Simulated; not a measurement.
## SrInPt: reading a single point

```yaml
crystal:
  lattice:
    - [7.31934, -0.04852, -0.04709]
    - [-0.02914, 4.53251, 0.02079]
    - [-0.05404, 0.03973, 8.55759]
  atoms:
    - { symbol: Pt, position: [0.27191, 0.25491, 0.38458] }
    - { symbol: Pt, position: [0.22869, 0.75072, 0.87872] }
    - { symbol: Pt, position: [0.76240, 0.27226, 0.12497] }
    - { symbol: Pt, position: [0.73515, 0.76414, 0.62899] }
    - { symbol: In, position: [0.14685, 0.25717, 0.06041] }
    - { symbol: In, position: [0.34991, 0.76252, 0.55797] }
    - { symbol: In, position: [0.65210, 0.25382, 0.43026] }
    - { symbol: In, position: [0.84861, 0.74207, 0.94013] }
    - { symbol: Sr, position: [0.03207, 0.25377, 0.67545] }
    - { symbol: Sr, position: [0.47650, 0.76436, 0.17433] }
    - { symbol: Sr, position: [0.52642, 0.23562, 0.81793] }
    - { symbol: Sr, position: [0.96881, 0.73719, 0.31850] }
```

The numbers come from plane-wave PAW DFT: r2SCAN, no spin polarisation, 500 eV, 3×4×2 (shifted by 0.5, 0, 0 steps) k points, fermi-dirac occupations (width 0.1 eV). Nothing was relaxed.

Charges: Bader charges in e: Sr +1.34, In +0.22, Pt -1.56. In the mean Sr gives up most and Pt takes most.
Stress: The pressure is 2.8 GPa (compression positive), so with the atoms held at these fractions the cell would first expand. The principal stresses 1.4, 2.9, 4.1 GPa differ, so its shape would change too.
Formation energy: -0.86 eV an atom against the elements' usual phases (free molecules for gases, crystals otherwise, with no correction for O₂ or N₂), so it is bound against them; other compounds may still compete. Relaxing would lower it.
Electronic structure: It is a metal, with about 4.9 states/eV a cell as the mean within 0.25 eV of the Fermi level, mostly In p (51 %) and Pt d (13 %).
Forces: The largest is on Pt3: 0.70 eV/Å, components (0.43, -0.54, -0.11). It makes 112° with the line to a nearest neighbour, In8 at 2.71 Å.
Contacts: Pt–In at 2.71 Å: least valence density 0.37 e/Å³ and ELF 0.30 there. Pt–Sr at 3.06 Å: least valence density 0.18 e/Å³ and ELF 0.11 there. In–In at 3.27 Å: least valence density 0.15 e/Å³ and ELF 0.29 there. Both are smooth PAW fields, read partly inside the augmentation spheres.

Origin: a cell with some sites substituted, so it need not be a known compound. Caveats: the k mesh is coarse if the cell is a metal.

Cost: the run behind this (12 atoms in its input) took 3.3 min of wall time on 2 threads (processor not recorded). The program was a development build.
